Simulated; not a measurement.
**Calculated with an electronic-structure code: La2TeO2, settings compared**

Launch command:

```bash
dft run input.yaml --threads 1 --pin off --max-ram 2560MiB --backend cpu --events-out ev --progress --plain --runs-dir out
```

input.yaml:

```yaml
crystal:
  lattice:
    - [0.0, 4.140717, 0.0]
    - [4.140717, 0.0, 0.0]
    - [2.070359, 2.070359, -6.5671]
  atoms:
    - { symbol: Te, position: [0.0, 0.0, 0.0] }
    - { symbol: La, position: [0.34138, 0.34138, 0.31724] }
    - { symbol: La, position: [0.65862, 0.65862, 0.68276] }
    - { symbol: O, position: [0.25, 0.75, 0.5] }
    - { symbol: O, position: [0.75, 0.25, 0.5] }
  symmetry: { tolerance: 0.0003 }
kpoints:
  mp_grid: { grid: [5, 5, 5], shift: [0, 0, 0] }
magnetization:
  spin_polarized: false
scf:
  occupations: { method: fermi_dirac }
hamiltonian:
  pseudopotentials: { kind: paw }
  xc: r2scan
basis:
  ecutwfc: 500
output:
  forces: true
  stress: true
  eigenvalues: true
```

Origin of the cell: a known structure type with other elements, at an estimated volume, so it need not be a known compound.

The smearing width isn't typed, so it takes its default of 0.1 eV.

Output of this run (shortened):

```
Pseudopotentials: kind: paw
Pseudopotential: Te, paw, valence charge 16, recommended cutoff 500 eV (meta_gga), Te.paw
Pseudopotential: La, paw, valence charge 11, recommended cutoff 500 eV (meta_gga), La.paw
Pseudopotential: O, paw, valence charge 6, recommended cutoff 500 eV (meta_gga), O.paw
Functional definition: r2SCAN
  exchange = r2scan_x(k0 = k0, k1 = k1, a1 = a1)
  correlation = r2scan_c
Crystal: 5 atoms, lattice volume = 112.596 Å³
Basis set: ecut = 500 eV, 2831 PW (Γ), exchange–correlation on 128×128×216 points (64 copies of the dense FFT grid, shifted against one another)
Bands: 30, of which v1, the nominal top of the filled ones, is band 25 counted from 1 (24 counted from 0)
Symmetry: 16 space group operations
[… 11 lines left out …]
Initial density: superposition of atomic densities (neutral atoms: chi_scale 0, normalization atom), corrected by the library's trained network
Functional: x = r2scan, c = r2scan; τ floored in thin density (d = 2e-4 eV/Å³)
SCF iter   1: F=—  HF=-20672.542681 eV  Δρ=1.09e-2  dr2=1.85e-1  dr2_τ=1.46e-1
SCF iter   2: F=—  HF=-20672.647693 eV  Δρ=5.08e-3  dr2=1.59e-2  dr2_τ=5.81e-3
SCF iter   3: F=—  HF=-20672.645623 eV  Δρ=1.91e-3  dr2=3.67e-3  dr2_τ=3.02e-4
SCF iter   4: F=—  HF=-20672.645615 eV  Δρ=5.78e-4  dr2=2.27e-4  dr2_τ=2.72e-5
SCF iter   5: F=—  HF=-20672.645702 eV  Δρ=1.80e-4  dr2=4.25e-5  dr2_τ=2.32e-6
SCF iter   6: F=—  HF=-20672.645700 eV  Δρ=4.55e-5  dr2=2.61e-6  dr2_τ=8.22e-8
SCF iter   7: F=—  HF=-20672.645700 eV  Δρ=1.52e-5  dr2=3.41e-7  dr2_τ=1.77e-8
SCF iter   8: F=-20672.645700 eV  HF=-20672.645700 eV  Δρ=5.94e-6  dr2=4.86e-8  dr2_τ=1.10e-9
SCF 1 converged in 8 iterations: F = -20672.645700 eV  dr2 = 4.86e-8
SCF converged after 8 iterations
Free energy (F): -20672.645700 eV
Harris-Foulkes:  -20672.645700 eV  (|F-HF|=3.26e-8)
Internal energy: -20672.645697 eV  (E = F + TS)
E sigma→0 (E₀):  -20672.645698 eV
Entropy (-TS):   -0.000004 eV (-0.001 meV/atom)
Fermi energy:    11.187171 eV
--- Per-component energies (eV) ---
  E_band       = -323.697540
  E_kinetic    = 918.278261
  E_local      = -2613.949626  (includes V_loc(G=0)·N_el)
  E_nonlocal   = -25.692250
  E_hartree    = 1301.127064
  E_xc         = -529.331854
  E_vxc        = -647.596291  (∫ρ·V_xc dr)
  E_paw        = -15883.385913  (= ΣΔE_a)
  E_vpaw       = -593.659743  (= ΣTr[D̂ρ^β])
  E_aug_tail   = 0.001936  (compensation charges beyond the density's cutoff)
  E_vtau       = 36.659695  (kinetic-family band-sum trace: ∫τ·v_τ [+ j·A + Jᵃ·Aᵃ] dr)
  E_ewald      = -3840.051312
  E_core_change = 0.357998  (= ΣΔE_core)
  E_smearing   = -0.000004  (= −TS)
  Σ components = -20672.645700   (vs F -20672.645700, Δ=0.00e0)
--- Forces (eV/Å), atoms counted from 1 ---
  atom   1  Te     0.000000     0.000000     0.000000
  atom   2  La     0.000000     0.000000    -0.175903
  atom   3  La    -0.000000    -0.000000     0.175903
  atom   4  O      0.000000    -0.000000     0.000000
  atom   5  O     -0.000000     0.000000    -0.000000
  max |Σ_I F_I| component: 2.78e-17 eV/Å
--- Stress (GPa, compression-positive) ---
       -0.704395       0.000000      -0.000000
        0.000000      -0.704395      -0.000000
       -0.000000      -0.000000      -0.273053
  P = ⅓ Tr σ = -0.5606 GPa (-5.606 kbar)
```

The same input was run again with these changes:

1. `basis.ecutwfc` 500 → "40.4 Ry"; `hamiltonian.xc` r2scan → pbe
2. `accuracy` default → low; `scf.n_extra_bands` default → 2
3. `magnetization` { spin_polarized: false } → { spin_polarized: true } (starts: flip); typed moments: none
4. `scf.algorithm` default → direct_min; `basis.ecutwfc` 500 → "300 eV"

```csv
run,end,SCF iterations,P (GPa),max force component (eV/Å),moment (μB),ΔE(σ→0) (meV/atom)
base,converged,8,-0.56,0.176,–,0
1,converged,7,0.02,0.113,–,–
2,converged,8,-0.56,0.176,–,0.00
3,converged,11,-0.56,0.176,0.00,0.00
4,converged,7,-0.40,0.159,–,201.28
```

Energies are compared only where functional, datasets, charge and starting cell are the same.

Not properties of the system: run 4 (too coarse or loose: `basis.ecutwfc` = "300 eV").

Caveats of the base run: no spin-orbit coupling, though heavy elements are present.

Run 3: spin is on but no moment was typed.
Run 4: the cutoff lies below the datasets' advice.

Time of the base run: 6 s on 1 thread of Intel(R) Xeon(R) 6975P-C (Granite Rapids), on a shared host, peak memory 0.77 GiB, from the program's own first density.
